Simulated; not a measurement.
# Kick test of a cell of LiBH₄

The structure comes from a generated guess, relaxed at this level; another structure or a mixture of phases may lie lower.

The calculation used DFT PBE, scalar-relativistic, plane waves, PAW. Cutoff 420 eV; k points 8×8×8 on the computed 6-atom cell (Γ-centred); Gaussian smearing, width 0.02 eV; no spin polarisation.

The cell below (6 atoms, space group I-4m2 (No. 119)) is relaxed within its symmetry.

```xyz
6
Lattice="-2.4654 2.4654 3.4053 2.4654 -2.4654 3.4053 2.4654 2.4654 -3.4053" Properties=species:S:1:pos:R:3 pbc="T T T"
Li    0.0000    2.4654    1.7026
B     0.0000    0.0000    0.0000
H    -1.4735    2.4654    2.7005
H     1.4735    2.4654    2.7005
H     0.0000    3.9389    0.7048
H     0.0000    0.9919    0.7048
```

For the test a repeat of it with 12 atoms (edges 4.87, 4.87, 8.41 Å) was strained at random (σ = 1.5 % a component), the atoms were moved at random (σ = 0.15 Å), and all was relaxed again on a coarse 4×4×2 mesh (in the run’s order of axes) with 0.10 eV smearing, with no symmetry imposed.

Question: Is the structure stable against such a distortion?

Answer: It doesn't return. The energy falls by 81 meV/atom on that mesh, the volume changes by -38.2 %, and the end has space group Cc (No. 9) at a loose tolerance. Relaxed again on a 6×6×4 mesh with 0.02 eV smearing, the new structure lies 81 meV/atom below the first (mesh in the axes of the run's cell; the cell below is made exact in the group named). Space group Cc (No. 9), monoclinic, a = 7.488 Å, b = 4.112 Å, c = 7.398 Å, β = 117.4°. Li has 6 H at 2.00–2.11 Å, 2 H at 2.23–2.27 Å, 1 B at 2.32 Å and 2 B at 2.48–2.49 Å; B has 4 H at 1.22–1.23 Å, 1 Li at 2.32 Å and 2 Li at 2.48–2.49 Å; H on its first site is surrounded by 1 B at 1.22 Å, 3 H at 2.01–2.02 Å and 2 Li at 2.09–2.10 Å; H on its second site is surrounded by 1 B at 1.23 Å, 3 H at 1.98–2.02 Å, 1 Li at 2.04 Å and 1 Li at 2.23 Å; 2 more sites not described.

```cif
data_structure
_symmetry_space_group_name_H-M 'Cc'
_symmetry_Int_Tables_number 9
_cell_length_a 7.4876
_cell_length_b 4.1124
_cell_length_c 7.3985
_cell_angle_alpha 90.000
_cell_angle_beta 117.368
_cell_angle_gamma 90.000
_cell_volume 202.32
loop_
_atom_site_label
_atom_site_type_symbol
_atom_site_symmetry_multiplicity
_atom_site_Wyckoff_symbol
_atom_site_fract_x
_atom_site_fract_y
_atom_site_fract_z
_atom_site_occupancy
Li1 Li 4 a 0.61823 0.71957 0.12543 1
B1 B 4 a 0.25259 0.82401 0.99939 1
H1 H 4 a 0.31710 0.62788 0.91935 1
H2 H 4 a 0.88919 0.51680 0.63040 1
H3 H 4 a 0.13655 0.01562 0.87233 1
H4 H 4 a 0.66168 0.18483 0.07809 1
```

Wall-clock times, where recorded: PBE single point (12 atoms), 0.92 s; PBE cell relaxation (3 runs, 6 to 12 atoms), 3.3 to 51 s each. They ran on 4 threads of Arm Neoverse V2. Launch command: `dft run input.yaml --threads 4 --pin off --max-ram 8192MiB --backend cpu --events-out ev --progress --plain --runs-dir out`. This isn't a like-for-like benchmark. The hosts were shared, so the times are rough. The program was a development build.
